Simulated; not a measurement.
Structure optimisation: rhodium, beta-Sn type

The calculation used DFT, PBE, plane waves (420 eV) with PAW, scalar-relativistic.

k-point mesh 14×14×9, Fermi-Dirac smearing 0.05 eV, starting moments 1.00 ×2 μB. Cell and atoms relax.

Starting structure:

```yaml
crystal:
  lattice:
    - [-2.3646850272, 2.3646850272, 1.2911180249]
    - [2.3646850272, -2.3646850272, 1.2911180249]
    - [2.3646850272, 2.3646850272, -1.2911180249]
  atoms:
    - { symbol: Rh, position: [0.0, 0.0, 0.0], spin: 1.0 }
    - { symbol: Rh, position: [0.75, 0.25, 0.5], spin: 1.0 }
hamiltonian:
  xc: pbe
  pseudopotentials:
    kind: paw
    paw:
      Rh: "pseudopotentials/Rh.paw"
basis:
  ecutwfc: 420
  fft_grid_basis: typed
kpoints:
  mp_grid: { grid: [14, 14, 9], shift: [0, 0, 0] }
magnetization:
  spin_polarized: true
scf:
  occupations: { method: fermi_dirac, width: 0.05 }
relax:
  max_steps: 60
  f_tol: 0.01
  cell: {}
```

**Question.** What cell does the relaxation end in?

**Answer.** P6_3/mmc with a = 2.724 Å, c = 4.390 Å (c/a = 1.612); 14.10 Å³ per atom against 14.44 at the start (-2.3 %).

The cell has left the beta-Sn structure type; it ends in P6_3/mmc.

**Question.** How much energy does the relaxation gain?

**Answer.** 586.6 meV per atom.

The k-point mesh keeps fewer symmetry operations than the starting structure has, so the cell can leave it.

**Question.** Which magnetic state does it end in?

**Answer.** non-magnetic.

Timing: a run of the PBE relaxation behind this (2 atoms in its input) took 10 min on 2 threads of Arm Neoverse V2, with a peak memory of 0.7 GiB. Command: `dft run input.yaml --threads 2 --pin off --max-ram 6144MiB --backend cpu --events-out ev --progress --plain --runs-dir out`. The host was shared, so the time is rough. The program was a development build.
